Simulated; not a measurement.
Level of theory: DFT PBE, scalar-relativistic, plane waves, PAW. Each cell gets a short relaxation within its symmetry: 420 eV, a coarse mesh through Γ, smearing of 0.15 eV, at most 16 steps to 0.08 eV/Å and 0.8 GPa. No spin polarisation. Energies are free energies per atom, good to about 0.1 eV/atom between metallic cells, end volumes are rough, and groups of ends are read at 0.1 Å.

Two trial cells of Mg₂ZnTeS₂, not yet relaxed:

A.

```
CELL_PARAMETERS angstrom
-1.94000 1.94000 8.23500
1.94000 -1.94000 8.23500
1.94000 1.94000 -8.23500
ATOMIC_POSITIONS crystal
Mg 0.83300 0.83300 0.00000
Mg 0.16700 0.16700 0.00000
Zn 0.50000 0.50000 0.00000
Te 0.00000 0.00000 0.00000
S 0.66700 0.66700 0.00000
S 0.33300 0.33300 0.00000
```

B.

```
CELL_PARAMETERS angstrom
3.14829 -5.45094 0.00000
3.14829 5.45094 0.00000
0.00000 0.00000 3.57188
ATOMIC_POSITIONS crystal
Mg 0.16696 0.83304 0.00000
Mg 0.83304 0.16696 0.00000
Zn 0.00000 0.00000 0.50000
Te 0.50000 0.50000 0.00000
S 0.00000 0.50000 0.50000
S 0.50000 0.00000 0.50000
```

**Question.** Does the order of the two change on relaxation?

**Answer.** As given, A is lower by 0.69 eV/atom. Relaxed, A is lower by 0.34 eV/atom, so the order holds. A goes from I4/mmm at 20.7 Å³/atom to I4/mmm at 20.5 Å³/atom and gains 0.04 eV/atom. B goes from Cmmm at 20.4 Å³/atom to Cmmm at 26.5 Å³/atom and gains 0.39 eV/atom. The closest pair in A goes from Mg–S at 2.73 Å to Mg–S at 2.53 Å. The closest pair in B goes from Mg–S at 2.55 Å to Mg–S at 2.45 Å. At the end: counting S or Te atoms around Mg and Zn (for each partner element, those within 1.25 times its shortest distance or 1.15 times the sum of covalent radii, where it is the nearest in units of that sum or under 1.3; a plus sign parts groups by distance over the sum of covalent radii; the shortest distance is added where it exceeds 1.18 times the sum of covalent radii), A has Mg 6, Zn 4+2 and B has Mg 5, Zn 4 from 3.6 Å.

Spin–orbit coupling, which can matter for Te, is left out.

Of two of the runs behind this (PBE cell relaxation; inputs of 6 atoms), the shorter took 15 s of wall time and the longer 28 s, on one thread of Intel Xeon 6975P-C (Granite Rapids). Launch command: `dft run input.yaml --threads 1 --pin off --max-ram 2560MiB --backend cpu --events-out ev --progress --plain --runs-dir out`. The hosts were shared with other jobs. The program was a development build.
